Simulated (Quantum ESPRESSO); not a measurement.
# InP, zinc blende or diamond type, strained in the (001) plane, stepped through biaxial strain in the plane, part 4 of 6

What law, if any, do the results for InP, zinc blende or diamond type, strained in the (001) plane follow against biaxial strain in the plane?

Quantum ESPRESSO 7.5; plane-wave DFT, PBE, GBRV ultrasoft pseudopotentials.

So far. Step 2 (Relaxing cell and ions of the reference):  The last row is no step: it is a fresh SCF in the final cell with a new plane-wave basis, +0 meV from the row before. Step 3 (Variable-cell relaxation, -4 %):  The last row is no step: it is a fresh SCF in the final cell with a new plane-wave basis, -4 meV from the row before.

**6. Relaxing cell and ions, -3 %**

The input, m1.relax.in:

```
&control
  prefix = 'm1.relax'
  outdir = './out'
  pseudo_dir = './pseudo'
  nstep = 40
  forc_conv_thr = 0.001
  calculation = 'vc-relax'
/
&system
  ibrav = 0
  nat = 4
  ntyp = 2
  ecutwfc = 50
  ecutrho = 250
  occupations = 'fixed'
/
&electrons
  conv_thr = 1e-10
  mixing_beta = 0.6
  electron_maxstep = 120
/
&ions
/
&cell
  cell_dofree = 'z'
  press_conv_thr = 0.3
/
ATOMIC_SPECIES
  In  114.8180  in_pbe_v1.4.uspp.F.UPF
  P   30.9738  p_pbe_v1.5.uspp.F.UPF
CELL_PARAMETERS angstrom
  4.08701871047000 0.00000000000000 0.00000000000000
  0.00000000000000 4.08701871047000 0.00000000000000
  0.00000000000000 0.00000000000000 5.94780628000000
ATOMIC_POSITIONS crystal
  In  0.000000000000 0.000000000000 0.000000000000
  P   0.500000000000 0.000000000000 0.249999916100
  In  0.500000000000 0.500000000000 0.500000000000
  P   0.000000000000 0.500000000000 0.750000083900
K_POINTS automatic
  6 6 6 0 0 0
```

The run is started by

```bash
OMP_NUM_THREADS=1 mpirun -n 4 pw.x -nk 4 -in m1.relax.in > m1.relax.out
```

The program printed:

```text
[banner, memory and clock lines left out]
Program PWSCF v.7.5 starts
[...]
Message from routine setup:
[...]
number of electrons       =        36.00
     number of Kohn-Sham states=           18
     kinetic-energy cutoff     =      50.0000  Ry
     charge density cutoff     =     250.0000  Ry
[...]
number of k points=    40
[...]
Dense  grid:    44817 G-vectors     FFT dimensions: (  40,  40,  60)
[...]
Starting wfcs are   26 randomized atomic wfcs
[...]
estimated scf accuracy    <       4.90269371 Ry
[...]
estimated scf accuracy    <       1.14014806 Ry
[...]
estimated scf accuracy    <       0.02536436 Ry
[...]
estimated scf accuracy    <       0.00308254 Ry
[...]
estimated scf accuracy    <       0.00055613 Ry
[...]
estimated scf accuracy    <       0.00002446 Ry
[...]
estimated scf accuracy    <       0.00001712 Ry
[...]
estimated scf accuracy    <       0.00000401 Ry
[...]
estimated scf accuracy    <       0.00000030 Ry
[...]
estimated scf accuracy    <          2.2E-09 Ry
[...]
estimated scf accuracy    <       0.00000020 Ry
[...]
estimated scf accuracy    <          2.6E-09 Ry
[...]
highest occupied level (ev):     7.2081
!    total energy              =    -298.05786408 Ry
     estimated scf accuracy    <          2.2E-11 Ry
[...]
one-electron contribution =    -110.05989779 Ry
     hartree contribution      =      79.78468658 Ry
     xc contribution           =     -87.53789246 Ry
     ewald contribution        =    -180.24476041 Ry
     convergence has been achieved in  13 iterations
[...]
Total force =     0.000000     Total SCF correction =     0.000001
[...]
estimated scf accuracy    <       0.00001038 Ry
[...]
estimated scf accuracy    <       0.00000156 Ry
[...]
estimated scf accuracy    <       0.00000011 Ry
[...]
estimated scf accuracy    <       0.00000001 Ry
[...]
estimated scf accuracy    <          2.0E-09 Ry
[...]
estimated scf accuracy    <          8.7E-10 Ry
[...]
highest occupied level (ev):     7.1453
!    total energy              =    -298.05863179 Ry
     estimated scf accuracy    <          3.1E-11 Ry
[...]
one-electron contribution =    -110.57692341 Ry
     hartree contribution      =      79.95798111 Ry
     xc contribution           =     -87.52543252 Ry
     ewald contribution        =    -179.91425696 Ry
     convergence has been achieved in   7 iterations
[...]
Total force =     0.000000     Total SCF correction =     0.000000
[...]
WARNING: bfgs curvature condition failed, Theta= 0.991
[...]
estimated scf accuracy    <       0.00002382 Ry
[...]
estimated scf accuracy    <       0.00000379 Ry
[...]
estimated scf accuracy    <       0.00000025 Ry
[...]
estimated scf accuracy    <       0.00000004 Ry
[...]
estimated scf accuracy    <          5.1E-09 Ry
[...]
estimated scf accuracy    <          2.3E-09 Ry
[...]
estimated scf accuracy    <          4.1E-11 Ry
[...]
estimated scf accuracy    <          1.7E-11 Ry
[...]
estimated scf accuracy    <          1.3E-11 Ry
[...]
highest occupied level (ev):     7.0529
!    total energy              =    -298.05947789 Ry
     estimated scf accuracy    <          3.7E-15 Ry
[...]
one-electron contribution =    -111.34149141 Ry
     hartree contribution      =      80.21403677 Ry
     xc contribution           =     -87.50686720 Ry
     ewald contribution        =    -179.42515605 Ry
     convergence has been achieved in  10 iterations
[...]
Total force =     0.000000     Total SCF correction =     0.000000
[...]
estimated scf accuracy    <       0.00005156 Ry
[...]
estimated scf accuracy    <       0.00000840 Ry
[...]
estimated scf accuracy    <       0.00000068 Ry
[...]
estimated scf accuracy    <       0.00000013 Ry
[...]
estimated scf accuracy    <       0.00000002 Ry
[...]
estimated scf accuracy    <          9.6E-09 Ry
[...]
estimated scf accuracy    <          5.0E-10 Ry
[...]
estimated scf accuracy    <          1.5E-10 Ry
[...]
estimated scf accuracy    <          1.0E-10 Ry
[...]
highest occupied level (ev):     6.9178
!    total energy              =    -298.06006943 Ry
     estimated scf accuracy    <          6.2E-13 Ry
[...]
one-electron contribution =    -112.46416307 Ry
     hartree contribution      =      80.58944942 Ry
     xc contribution           =     -87.47930961 Ry
     ewald contribution        =    -178.70604617 Ry
     convergence has been achieved in  10 iterations
[...]
Total force =     0.000000     Total SCF correction =     0.000000
[...]
estimated scf accuracy    <       0.00000295 Ry
[...]
estimated scf accuracy    <       0.00000049 Ry
[...]
estimated scf accuracy    <       0.00000003 Ry
[...]
estimated scf accuracy    <          5.1E-09 Ry
[...]
estimated scf accuracy    <          6.9E-10 Ry
[...]
estimated scf accuracy    <          3.0E-10 Ry
[...]
estimated scf accuracy    <          6.5E-12 Ry
[...]
estimated scf accuracy    <          1.4E-12 Ry
[...]
estimated scf accuracy    <          1.5E-12 Ry
[...]
highest occupied level (ev):     6.8866
!    total energy              =    -298.06009212 Ry
     estimated scf accuracy    <          4.0E-14 Ry
[...]
one-electron contribution =    -112.72451856 Ry
     hartree contribution      =      80.67641679 Ry
     xc contribution           =     -87.47286889 Ry
     ewald contribution        =    -178.53912146 Ry
     convergence has been achieved in  10 iterations
[...]
Total force =     0.000000     Total SCF correction =     0.000000
[...]
number of electrons       =        36.00
     number of Kohn-Sham states=           18
     kinetic-energy cutoff     =      50.0000  Ry
     charge density cutoff     =     250.0000  Ry
[...]
number of k points=    40
[...]
Dense  grid:    46131 G-vectors     FFT dimensions: (  40,  40,  60)
[...]
Starting wfcs are   26 randomized atomic wfcs
[...]
estimated scf accuracy    <       5.32644003 Ry
[...]
estimated scf accuracy    <       1.39732890 Ry
[...]
estimated scf accuracy    <       0.03842678 Ry
[...]
estimated scf accuracy    <       0.00263013 Ry
[...]
estimated scf accuracy    <       0.00084472 Ry
[...]
estimated scf accuracy    <       0.00000839 Ry
[...]
estimated scf accuracy    <       0.00002736 Ry
[...]
estimated scf accuracy    <       0.00000476 Ry
[...]
estimated scf accuracy    <       0.00000011 Ry
[...]
estimated scf accuracy    <       0.00000002 Ry
[...]
estimated scf accuracy    <       0.00000027 Ry
[...]
estimated scf accuracy    <          9.3E-11 Ry
[...]
estimated scf accuracy    <          2.3E-11 Ry
[...]
highest occupied level (ev):     6.8865
!    total energy              =    -298.06026916 Ry
     estimated scf accuracy    <          4.5E-13 Ry
[...]
one-electron contribution =    -112.72479867 Ry
     hartree contribution      =      80.67659170 Ry
     xc contribution           =     -87.47294074 Ry
     ewald contribution        =    -178.53912145 Ry
     convergence has been achieved in  14 iterations
[...]
Total force =     0.000000     Total SCF correction =     0.000000
[...]
```

Elapsed: 96 s, on 4 MPI ranks of Arm Neoverse V2, shared host; peak memory 0.47 GiB.

Step by step:

```csv
step,energy less that of the first step (eV),largest force (eV/Å),volume (Å³)
1,0.0000,0.0000,99.35
2,-0.0104,0.0000,99.91
3,-0.0220,0.0000,100.75
4,-0.0300,0.0000,102.01
5,-0.0303,0.0000,102.30
6,-0.0327,0.0000,102.30
```

```csv
"conventional cell, symmetrised",before,after,change
a (Å),4.087,4.087,-0.0 %
b (Å),4.087,4.087,-0.0 %
c (Å),5.948,6.125,+3.0 %
volume (Å³/atom),24.84,25.58,+3.0 %
```

Final coordinates:

```xyz
4
Lattice="4.0870 0.0000 0.0000 0.0000 4.0870 0.0000 0.0000 0.0000 6.1246" Properties=species:S:1:pos:R:3 pbc="T T T"
In    0.0000    0.0000    0.0000
P     2.0435    0.0000    1.5311
In    2.0435    2.0435    3.0623
P     0.0000    2.0435    4.5934
```

 The last row is no step: it is a fresh SCF in the final cell with a new plane-wave basis, -2 meV from the row before.

Read from the output:

| Property | Result |
| --- | --- |
| free energy | -4055.3166 eV |
| valence top, on the run's zero | 6.886 eV |

**7. Self-consistent run, -3 %**

The input, m1.scf.in:

```
&control
  prefix = 'm1.scf'
  outdir = './out'
  pseudo_dir = './pseudo'
  calculation = 'scf'
  tprnfor = .true.
/
&system
  ibrav = 0
  nat = 4
  ntyp = 2
  ecutwfc = 40
  ecutrho = 200
  occupations = 'fixed'
  nbnd = 22
/
&electrons
  conv_thr = 1e-09
  mixing_beta = 0.6
  electron_maxstep = 120
/
ATOMIC_SPECIES
  In  114.8180  in_pbe_v1.4.uspp.F.UPF
  P   30.9738  p_pbe_v1.5.uspp.F.UPF
CELL_PARAMETERS angstrom
  4.08701871000000 0.00000000000000 0.00000000000000
  0.00000000000000 4.08701871000000 0.00000000000000
  0.00000000000000 0.00000000000000 6.12459050400000
ATOMIC_POSITIONS crystal
  In  0.000000000000 0.000000000000 0.000000000000
  P   0.500000000000 0.000000000000 0.250000015600
  In  0.500000000000 0.500000000000 0.500000000000
  P   0.000000000000 0.500000000000 0.749999984400
K_POINTS automatic
  6 6 6 0 0 0
```

The run is started by

```bash
OMP_NUM_THREADS=1 mpirun -n 4 pw.x -nk 4 -in m1.scf.in > m1.scf.out
```

The program printed:

```text
[banner, memory and clock lines left out]
Program PWSCF v.7.5 starts
[...]
Message from routine setup:
[...]
number of electrons       =        36.00
     number of Kohn-Sham states=           22
     kinetic-energy cutoff     =      40.0000  Ry
     charge density cutoff     =     200.0000  Ry
[...]
number of k points=    40
[...]
Dense  grid:    33001 G-vectors     FFT dimensions: (  36,  36,  54)
[...]
Starting wfcs are   26 randomized atomic wfcs
[...]
estimated scf accuracy    <       5.00197577 Ry
[...]
estimated scf accuracy    <       1.33818900 Ry
[...]
estimated scf accuracy    <       0.01844672 Ry
[...]
estimated scf accuracy    <       0.00077719 Ry
[...]
estimated scf accuracy    <       0.00003113 Ry
[...]
estimated scf accuracy    <       0.00000081 Ry
[...]
estimated scf accuracy    <       0.00000024 Ry
[...]
estimated scf accuracy    <       0.00000012 Ry
[...]
estimated scf accuracy    <          3.4E-09 Ry
[...]
highest occupied, lowest unoccupied level (ev):     6.8874    7.3728
!    total energy              =    -298.05277601 Ry
     estimated scf accuracy    <          3.1E-10 Ry
[...]
one-electron contribution =    -112.71306236 Ry
     hartree contribution      =      80.67028094 Ry
     xc contribution           =     -87.47087312 Ry
     ewald contribution        =    -178.53912147 Ry
     convergence has been achieved in  10 iterations
[...]
Total force =     0.000000     Total SCF correction =     0.000005
[...]
```

It took 11 s on 4 MPI ranks; peak memory 0.38 GiB; 43 s of CPU time.

Read from the output:

```
free energy                          : -4055.2146 eV
valence top, on the run's zero       : 6.887 eV
conduction bottom, on the run's zero : 7.373 eV
gap by band count                    : 0.4854 eV
```

**8. Complex band structure, -3 %**

The input, m1.cbs.in:

```
&inputcond
  outdir = './out'
  prefixl = 'm1.scf'
  band_file = 'm1.cbs'
  ikind = 0
  ewind = 4.0
  epsproj = 1e-05
  nz1 = 7
  energy0 = 3.0
  denergy = -0.1
/
3
  0.00000000 0.00000000 1.00000000
  0.50000000 0.00000000 1.00000000
  0.50000000 0.50000000 1.00000000
41
```

The run is started by

```bash
OMP_NUM_THREADS=1 mpirun -n 4 pwcond.x -in m1.cbs.in > m1.cbs.out
```

The program printed:

```text
[banner, memory and clock lines left out]
Program PWCOND v.7.5 starts
[citation notice left out]

[...]
./out/m1.scf.save/

     IMPORTANT: XC functional enforced from input :
     Exchange-correlation= PBE
                           (   1   4   3   4   0   0   0)
     Any further DFT definition will be discarded
     Please, verify this is what you really want

     Reading collected, re-writing distributed wavefunctions

===== INPUT FILE containing the left lead =====

     GEOMETRY:

     lattice parameter (alat)  =       7.7233  a.u.
[...]
-0.3408586   0.0000000   2.9000000
   0.4195021   0.0000000   2.9000000
  -0.4582305   0.0000000   2.9000000
[... further energies and points left out ...]
---  E-Ef =   -0.9000000  k =    0.5000000   0.5000000
---  ie =         40  ik =          3
 Nchannels of the left tip =            0
 Right moving states:
   k1(2pi/a)   k2(2pi/a)   E-Ef (eV)
 Left moving states:
   k1(2pi/a)   k2(2pi/a)   E-Ef (eV)

---  E-Ef =   -1.0000000  k =    0.5000000   0.5000000
---  ie =         41  ik =          3
 Nchannels of the left tip =            0
 Right moving states:
   k1(2pi/a)   k2(2pi/a)   E-Ef (eV)
 Left moving states:
   k1(2pi/a)   k2(2pi/a)   E-Ef (eV)

[...]
```

Run time: 2.1 min. Hardware: 4 MPI ranks; peak memory 0.29 GiB.

K across = (0, 0) in the cell's reciprocal vectors; values within 0.0025 1/Å of each other count once, columns are sorted by size at each energy, a dash where no further value was kept. Im kz of the slowest decaying states against energy, zero at the highest filled level of the SCF mesh:

```csv
energy (eV),decay 1 (Å⁻¹),decay 2 (Å⁻¹),decay 3 (Å⁻¹)
-1.00,0.921,1.46,1.87
-0.90,0.906,1.46,1.88
-0.70,0.874,1.44,1.9
-0.60,0.858,1.44,1.91
-0.40,0.825,1.42,1.95
-0.30,0.003,0.809,1.42
-0.20,0.036,0.792,1.41
0.00,0.01,0.052,0.757
0.10,0.054,0.104,0.739
0.20,0.052,0.144,0.721
0.40,0.034,0.196,0.683
0.50,0.214,0.663,1.36
0.70,0.243,0.622,1.35
0.80,0.254,0.601,1.34
0.90,0.264,0.578,1.33
1.10,0.279,0.531,1.32
1.20,0.285,0.505,1.31
1.30,0.29,0.478,1.31
1.50,0.296,0.417,1.29
1.60,0.298,0.381,1.28
1.80,0.225,0.3,0.359
1.90,0.087,0.3,0.345
2.00,0.299,0.323,1.25
2.20,0.263,0.295,1.24
2.30,0.222,0.292,1.23
2.40,0.166,0.288,1.22
2.60,0.278,1.21,1.92
2.70,0.272,1.2,1.91
2.90,0.257,1.19,1.89
3.00,0.015,0.248,1.18
```

(Part 4 of 6 ends here.)

[Logs are printed without paths, hosts, clocks, repeated set-up lines and the standing remarks that a program may print on its own settings, such as how far it seeks lower states.]

[Hosts, paths, dates, database ids (printed as entryN), source tags and the programs' standing remarks are cut or masked in the printed files.]

[Maps of the electrostatic potential energy from the unnamed code leave out the sawtooth potential of an applied field or a dipole correction, so their vacuum need not be flat; planar profiles and work functions include it.]
